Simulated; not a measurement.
**Ti₃ZnH: a bulk modulus from differences**

It was reached by relaxing an invented guess, and it needn't be the stable form of this composition.

Method: DFT PBE, scalar-relativistic, plane waves, PAW. Plane waves to 420 eV, a 10×10×10 mesh through Γ for the 5-atom cell and 0.10 eV Gaussian smearing; no spin polarisation.

```
Ti Zn H
1.0
     4.04728    0.00000    0.00000
     0.00000    4.04728    0.00000
     0.00000    0.00000    4.04728
Ti Zn H
3 1 1
Direct
  0.00000 0.50000 0.50000
  0.50000 0.50000 0.00000
  0.50000 0.00000 0.50000
  0.00000 0.00000 0.00000
  0.50000 0.50000 0.50000
```

The cell was set to several volumes, with shape and atoms relaxed at each where symmetry leaves them free. Pressure is positive in compression, and energies count from the lowest row. No row has a gap on its mesh.

| row | V (Å³/atom) | P (GPa) | ΔE (meV/atom) |
| --- | --- | --- | --- |
| 1 | 11.668 | 19.66 | 87.5 |
| 2 | 12.066 | ? | ? |
| 3 | 12.464 | 8.35 | 19.5 |
| 4 | 12.861 | 3.86 | 4.6 |
| 5 | 13.259 | 0.00 | 0.0 |
| 6 | 13.657 | -3.32 | 4.3 |
| 7 | 14.055 | -6.18 | 16.3 |
| 8 | 14.585 | -9.38 | 42.3 |

Task: Find B = −V·ΔP/ΔV from rows 4 and 6 and from rows 1 and 3, and from the two its slope B′ and its value B0 at zero pressure.

Result: Rows 4 and 6 give −(12.861 + 13.657)/2 × (-3.32 − (3.86))/(13.657 − 12.861) = 119.6 GPa at a mean pressure of 0.27 GPa. Rows 1 and 3 give −(11.668 + 12.464)/2 × (8.35 − (19.66))/(12.464 − 11.668) = 171.4 GPa at a mean pressure of 14.00 GPa. So B′ = (171.4 − 119.6)/(14.00 − (0.27)) = 3.77 and B0 = 119.6 − 3.77 × (0.27) = 118.6 GPa. A third-order Birch–Murnaghan fit to all the energies gives B0 = 119.3 GPa and B′ = 4.0.

Task: Estimate the pressure and energy of row 2.

Result: From row 5, V0 = 13.259 × (1 + (0.00)/118.6) = 13.259 Å³/atom. Murnaghan's form P = (B0/B′)·[(V0/V)^B′ − 1] gives (118.6/3.77) × [(13.259/12.066)^3.77 − 1] = 13.43 GPa; the computed pressure is 13.57 GPa, so the estimate is off by -0.14 GPa. The work of compression from row 3, with the mean of the two pressures, gives ΔE = 19.5 + (13.43 + 8.35)/2 × (12.464 − 12.066)/160.2 × 1000 = 46.6 meV/atom (1 eV/Å³ = 160.2 GPa); the computed value is 46.5 meV/atom.

All volumes keep the k mesh of the relaxed cell. A later test with randomly moved atoms came back to the same energy, though modes that don't fit the test's cell weren't probed.

Wall time of the runs with 5 atoms in the input, where recorded: PBE single point (7 runs), 2.8 to 3.4 s each; PBE cell relaxation, 6.5 s. They ran on one thread of Intel Xeon 6975P-C (Granite Rapids). Launch command: `dft run input.yaml --threads 1 --pin off --max-ram 3072MiB --backend cpu --events-out ev --progress --plain --runs-dir out`. Each time covers all that its run computed. The hosts were shared, so the times are rough. The program was a development build.
